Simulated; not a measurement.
# What a trial cell of CdP3 relaxes into

The calculation used an electronic-structure code, DFT PBE, scalar-relativistic, plane waves, PAW. Cutoff 420 eV, Γ-centred k mesh, Gaussian smearing, no spin polarisation in the final step.

CdP3 was placed on the A15 structure type (Pm-3n, No. 223), with Cd in place of Si, P in place of Cr, at a guessed volume.

```
Cd P
1.0
     5.39014    0.00000    0.00000
     0.00000    5.39014    0.00000
     0.00000    0.00000    5.39014
Cd P
2 6
Direct
  0.00000 0.00000 0.00000
  0.50000 0.50000 0.50000
  0.00000 0.50000 0.25000
  0.00000 0.50000 0.75000
  0.25000 0.00000 0.50000
  0.75000 0.00000 0.50000
  0.50000 0.75000 0.00000
  0.50000 0.25000 0.00000
```

Steps on the 4×4×4 mesh (8 atoms). 5 of 5 steps are shown, and the free energy counts from the last. Trial steps that were taken back and renewals of the plane-wave basis can be among the rows.

```
step  ΔF (meV/atom) V (Å³/atom) P (GPa)
   1           43.3        19.58    -6.54
   2            9.1        16.84     4.05
   3            0.0        17.79    -0.66
   4           -0.3        17.65    -0.03
   5            0.0        17.65    -0.04
```

A final relaxation ran on a 8×8×8 mesh. The relaxed crystal, Pm-3n (No. 223):

Space group Pm-3n (No. 223). a = 5.190 Å, b = 5.190 Å, c = 5.190 Å, α = 90.00°, β = 90.00°, γ = 90.00°
| atom | site | symmetry | x | y | z |
| --- | --- | --- | --- | --- | --- |
| Cd | 2a | m-3. | 0.0000 | 0.0000 | 0.0000 |
| P | 6c | -4m.2 | 0.0000 | 0.5000 | 0.2500 |

```yaml
Volume_per_atom: 17.48 Å³
Density: 4.88 g/cm³
Energy_over_the_elements: 0.75 eV/atom
Gap_on_the_8×8×8_mesh: 0 eV (a metal)
```

The zero of energy is the elements' standard structures at the same level; no fitted shifts are applied.

The final run used a 8×8×8 mesh on its 8-atom cell and 0.10 eV smearing. The k mesh leaves about 4 meV/atom of noise in metals.

A structure relaxed within its symmetry needn't be a true minimum.

Cost: 3 runs of about 1.3 core-minutes in all, on Arm Neoverse V1 (shared hosts).